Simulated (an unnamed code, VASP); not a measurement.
AlCo2 in VASP and in the unnamed code

The input INCAR:

```
PREC = Accurate ; ENCUT = 520
EDIFF = 1E-6 ; ISMEAR = -1
SIGMA = 0.1 ; LREAL = False
LASPH = True ; NELM = 80
ALGO = Normal ; ISIF = 2
LWAVE = False ; LCHARG = True
GGA = PE ; LELF = True
LVHAR = True ; NBANDS = 30
```

KPOINTS

```
regular mesh
0
Gamma
  5 5 5
```

POSCAR

```
AlCo2
1.0
    0.0000000000      3.2641560000      3.2641560000
    3.2641560000      0.0000000000      3.2641560000
    3.2641560000      3.2641560000      0.0000000000
Co Al
4 2
Direct
    0.6250000000      0.6250000000      0.6250000000
    0.1250000000      0.6250000000      0.6250000000
    0.6250000000      0.6250000000      0.1250000000
    0.6250000000      0.1250000000      0.6250000000
    0.0000000000      0.0000000000      0.0000000000
    0.2500000000      0.2500000000      0.2500000000
```

Input for the unnamed code:

```yaml
crystal:
  lattice:
    - [0.0, 3.264156, 3.264156]
    - [3.264156, 0.0, 3.264156]
    - [3.264156, 3.264156, 0.0]
  atoms:
    - { symbol: Co, position: [0.625, 0.625, 0.625] }
    - { symbol: Co, position: [0.125, 0.625, 0.625] }
    - { symbol: Co, position: [0.625, 0.625, 0.125] }
    - { symbol: Co, position: [0.625, 0.125, 0.625] }
    - { symbol: Al, position: [0.0, 0.0, 0.0] }
    - { symbol: Al, position: [0.25, 0.25, 0.25] }
  symmetry: { tolerance: 0.0003 }
kpoints:
  mp_grid: { grid: [5, 5, 5], shift: [0, 0, 0] }
magnetization:
  spin_polarized: false
scf:
  occupations: { method: fermi_dirac }
hamiltonian:
  pseudopotentials: { kind: paw }
  xc: pbe
basis:
  ecutwfc: 420
output:
  forces: true
  stress: true
  eigenvalues: true
```

The cell was built by a generator and needn't be a form met in nature.

Alike in both runs: task single point; functional PBE; k mesh 5 × 5 × 5; no spin polarisation.

|  | VASP | unnamed code |
| --- | --- | --- |
| version | VASP 6.6.1 | unnamed code |
| potentials or method | VASP PAW PBE potentials, release 64 (Co, Al) | PAW plane waves |
| plane-wave cutoff (eV) | 520 | 420 |
| occupations | fermi-dirac, width 0.1 eV | fermi-dirac |
| valence electrons in the cell | 42 | 74 |

The unnamed code gave:

```
gap on the k mesh at the Fermi level (eV) : none
pressure (GPa)                            : 4.4
```

Problem. Estimate VASP's values.

Solution. gap on the k mesh at the Fermi level (eV): none; pressure (GPa): 3.7.

A gap of «none» marks a metal or a gap that the smearing closes. The two sets of potentials don't hold the same shells in valence.

Spin polarisation is off, so any magnetic state and its effect on volume and gap are missing.

Cost of the runs:

|  | VASP | unnamed code |
| --- | --- | --- |
| wall time | not given | 1.2 s |
| run on | 1 core | 1 thread |
| processor | AMD EPYC 7R43 (Zen 3) | Intel Xeon 6975P-C (Granite Rapids) |
| launch command | `mpirun -np 1 vasp_std > vasp.out` | `dft run input.yaml --threads 1 --pin off --max-ram 2560MiB --backend cpu --events-out ev --progress --plain --runs-dir out` |

Each time is that of a single run on a shared host, so it is rough. A time includes anything else that the run computed. The unnamed code was a development build.
